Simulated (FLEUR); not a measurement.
# TiTe (F-43m) in FLEUR: single point with PBE+U

Aim: the single point of TiTe with PBE+U.

All numbers are computed with FLEUR MaX-R8.1 (later development tree); they aren't measurements. Logs are shortened: lines on timing, memory, paths and dates and some standing lists are left out, and cuts for length are marked.

## (1) The structure

It takes space group F-43m (No. 216, cubic). Conventional cell: a = 6.621 Å, b = 6.621 Å, c = 6.621 Å, α = 90.00°, β = 90.00°, γ = 90.00°. Around Ti (site symmetry -43m) lie 4 Te at 2.87 Å. Around Te (site symmetry -43m) lie 4 Ti at 2.87 Å.

The cell comes from a database or a generator and needn't be the stable form of this composition.

## (2) Single point, PBE+U

Input file inp.xml:

```xml
<?xml version="1.0" encoding="UTF-8" standalone="no"?>
<fleurInput fleurInputVersion="0.39">
   <comment>
      TiTe                                                                                                
   </comment>
   <calculationSetup>
      <cutoffs Kmax="4.1" Gmax="12.7" GmaxXC="12.7" numbands="0"/>
      <scfLoop itmax="100" minDistance="0.0002" maxIterBroyd="50" imix="Anderson" alpha="0.05" precondParam="0.0" spinf="2.0" sdNocoIR="T"/>
      <coreElectrons ctail="T" frcor="F" kcrel="0" coretail_lmax="0"/>
      <xcFunctional name="pbe" relativisticCorrections="F"/>
      <magnetism jspins="1"/>
      <soc l_soc="F" theta="0.0" phi="0.0" spav="F"/>
      <expertModes spex="0" secvar="F"/>
      <geometryOptimization l_f="F" forcealpha="1.0" forcemix="BFGS" epsdisp="0.00001" epsforce="0.00001"/>
      <ldaU l_linMix="F" mixParam="0.05" spinf="1.0"/>
   </calculationSetup>
   <cell>
      <bzIntegration valenceElectrons="34.0" mode="gauss" fermiSmearingEnergy="0.00183747">
         <kPointListSelection listName="default-1"/>
         <!-- k-points included here -->
         <xi:include xmlns:xi="http://www.w3.org/2001/XInclude" href="kpts.xml"> </xi:include>
      </bzIntegration>
      <!-- symmetry operations included here -->
      <xi:include xmlns:xi="http://www.w3.org/2001/XInclude" href="sym.xml"> </xi:include>
      <bulkLattice scale="1.0">
         <bravaisMatrix>
            <row-1>    0.0000000000000000     6.2561253427855901     6.2561253427855901</row-1>
            <row-2>    6.2561253427855901     0.0000000000000000     6.2561253427855901</row-2>
            <row-3>    6.2561253427855901     6.2561253427855901     0.0000000000000000</row-3>
         </bravaisMatrix>
      </bulkLattice>
   </cell>
   <atomSpecies>
      <species name="Titanium (Ti)" element="Ti" atomicNumber="22">
         <mtSphere radius="2.44" gridPoints="807" logIncrement="0.015"/>
         <atomicCutoffs lmax="10" lnonsphr="10"/>
         <electronConfig flipSpins="F">
            <coreConfig>(1s1/2) (2s1/2) (2p1/2) (2p3/2)</coreConfig>
            <valenceConfig>(3s1/2) (3p1/2) (3p3/2) (4s1/2) (3d3/2) (3d5/2)</valenceConfig>
            <stateOccupation state="(3d3/2)" spinUp="0.400000" spinDown="0.400000"/>
            <stateOccupation state="(3d5/2)" spinUp="0.600000" spinDown="0.600000"/>
         </electronConfig>
         <energyParameters s="4" p="4" d="3" f="4"/>
         <ldaU l="2" U="5" J="0.7" l_amf="F"/>
         <lo type="SCLO" l="0" n="3" eDeriv="0"/>
         <lo type="SCLO" l="1" n="3" eDeriv="0"/>
         <lo type="SCLO" l="1" n="3" eDeriv="1"/>
         <lo type="SCLO" l="3" n="4" eDeriv="2"/>
      </species>
      <species name="Tellurium (Te)" element="Te" atomicNumber="52">
         <mtSphere radius="2.58" gridPoints="853" logIncrement="0.015"/>
         <atomicCutoffs lmax="10" lnonsphr="10"/>
         <electronConfig flipSpins="F">
            <coreConfig>(1s1/2) (2s1/2) (2p1/2) (2p3/2) (3s1/2) (3p1/2) (3p3/2) (4s1/2) (3d3/2) (3d5/2)</coreConfig>
            <valenceConfig>(4p1/2) (4p3/2) (5s1/2) (4d3/2) (4d5/2) (5p1/2) (5p3/2)</valenceConfig>
            <stateOccupation state="(5p1/2)" spinUp="0.666667" spinDown="0.666667"/>
            <stateOccupation state="(5p3/2)" spinUp="1.333333" spinDown="1.333333"/>
         </electronConfig>
         <energyParameters s="5" p="5" d="5" f="4"/>
         <lo type="SCLO" l="1" n="4" eDeriv="0"/>
         <lo type="SCLO" l="1" n="4" eDeriv="1"/>
         <lo type="SCLO" l="2" n="4" eDeriv="0"/>
         <lo type="SCLO" l="2" n="4" eDeriv="1"/>
         <lo type="SCLO" l="0" n="5" eDeriv="2"/>
         <lo type="SCLO" l="3" n="4" eDeriv="2"/>
      </species>
   </atomSpecies>
   <atomGroups>
      <atomGroup species="Titanium (Ti)">
         <relPos label="                   1">.0000000000 .0000000000 .0000000000</relPos>
         <force calculate="T" relaxXYZ="TTT"/>
      </atomGroup>
      <atomGroup species="Tellurium (Te)">
         <relPos label="                   2">1.000/4.000 1.000/4.000 1.000/4.000</relPos>
         <force calculate="T" relaxXYZ="TTT"/>
      </atomGroup>
   </atomGroups>
   <output dos="F" band="F" slice="F">
      <checks vchk="F" cdinf="F"/>
      <bandDOS minEnergy="-.5*Htr" maxEnergy="0.5*Htr" sigma="0.015" storeEVData="T"/>
      <vacuumDOS vacdos="F" integ="F" star="F" nstars="0" locx1="0.0" locy1="0.0" locx2="0.0" locy2="0.0" nstm="0" tworkf="0.0"/>
      <unfoldingBand unfoldBand="F" supercellX="1" supercellY="1" supercellZ="1"/>
      <plotting iplot="0" polar="F">
         <plot TwoD="T" vec1="  1.0  0.0  0.0" vec2="  0.0  1.0  0.0" vec3="  0.0  0.0  1.0" zero="  0.0  0.0  0.0" file="plot"/>
      </plotting>
      <chargeDensitySlicing numkpt="0" minEigenval="0.0" maxEigenval="0.0" nnne="0" pallst="F"/>
      <specialOutput eonly="F"/>
      <moessbauerParams electricFieldGradient="T" isomerShift="T" coreHyperfine="T" valenceHyperfine="T"/>
      <magneticCircularDichroism mcd="F" energyLo="-10.0" energyUp="0.0"/>
   </output>
  <!-- We include the file relax.xml here to enable relaxations (see documentation) -->
  <xi:include xmlns:xi="http://www.w3.org/2001/XInclude" href="relax.xml"> <xi:fallback/> </xi:include>
</fleurInput>
```

Input file crystal.txt:

```
TiTe
&input cartesian=F /
0.0000000000  3.3105989600  3.3105989600
3.3105989600  0.0000000000  3.3105989600
3.3105989600  3.3105989600  0.0000000000
1.8897261246
1.0 1.0 1.0

2
22 0.0000000000  0.0000000000  0.0000000000
52 0.2500000000  0.2500000000  0.2500000000

&kpt div1=5 div2=5 div3=5 gamma=T /
```

Potentials or basis: all-electron, FLAPW.

Command:

```console
$ inpgen -f crystal.txt -profile fastHighL
$ # inp.xml edited to the form shown
$ fleur_MPI
```

Standard output:

```text
Welcome to FLEUR        (www.flapw.de)
      MaX-Release 8.1          (www.max-centre.eu)

 ========== k-point set info ==========
 Selected k-point list: default-1
 k-point list type: mesh
 5 x 5 x 5
 Number of k points: 10

 ------------Calculation Setup---------------------------
 Number of MPI-tasks      :            1
 Number of PE/node        :            1
 Number of OMP-threads    :            1
 Most efficient MPI parallelization for:
           1           2           5          10
 Additional eigenvalue parallelization possible
 Number of basis functions:          656
 Approximate size of matrices (H+S) per k-point:         0.013 GB
 --------------------------------------------------------
 no density matrix found ... skipping LDA+U
 Reset of history
 Iteration:     1   Distance:       4.85308180 me/bohr^3
 Iteration:     2   Distance:       6.04375198 me/bohr^3
 Iteration:     3   Distance:       5.39604442 me/bohr^3
 Iteration:     4   Distance:       3.94630797 me/bohr^3
 Iteration:     5   Distance:       1.49212575 me/bohr^3
 Iteration:     6   Distance:       1.52907775 me/bohr^3
 Iteration:     7   Distance:       1.26591008 me/bohr^3
 Iteration:     8   Distance:       0.82342994 me/bohr^3
 Iteration:     9   Distance:       0.96076512 me/bohr^3
 Iteration:    10   Distance:       0.51770427 me/bohr^3
 Iteration:    11   Distance:       0.31327006 me/bohr^3
 Iteration:    12   Distance:       0.09966239 me/bohr^3
 Iteration:    13   Distance:       0.06346158 me/bohr^3
 Iteration:    14   Distance:       0.02865141 me/bohr^3
 Iteration:    15   Distance:       0.00923176 me/bohr^3
 Iteration:    16   Distance:       0.00402468 me/bohr^3
 Iteration:    17   Distance:       0.01136541 me/bohr^3
 Iteration:    18   Distance:       0.00040123 me/bohr^3
 Iteration:    19   Distance:       0.00069003 me/bohr^3
 Iteration:    20   Distance:       0.00010858 me/bohr^3

 ********************************************************************
 Run finished successfully
 Stop message:
   all done
 ********************************************************************
```

It took 78 s on 1 thread of Arm Neoverse V2, shared host; peak memory 0.08 GiB.

What came out:

| Quantity | Value |
| --- | --- |
| Free energy | -208181.7035 eV |
| Valence electrons inside the program's atomic spheres | Ti 10.11; Te 19.99 (radii Ti 2.44, Te 2.58 bohr) |

Eigenvalues of the final occupation matrices:
```csv
site,spin,trace,eigenvalues
atom type 1,1,1.82,0.09 0.09 0.55 0.55 0.55
```

Core levels (eV from the Fermi level):
```tsv
atom	levels
1 Ti	1s1/2 -4864.8, 2s1/2 -533.6, 2p1/2 -444.8, 2p3/2 -439.0
2 Te	1s1/2 -31603.5, 2s1/2 -4841.6, 2p1/2 -4535.8, 2p3/2 -4261.3, 3s1/2 -960.3, 3p1/2 -834.6, 3p3/2 -783.5, 4s1/2 -160.2, 3d3/2 -561.9, 3d5/2 -551.2
```

Caveat: with Gaussian smearing the program prints no entropy term, so the energy of a metal isn't a free energy; the U is typed as a test and isn't derived for this compound. Spin-orbit coupling is left out, which matters for the levels of Te.
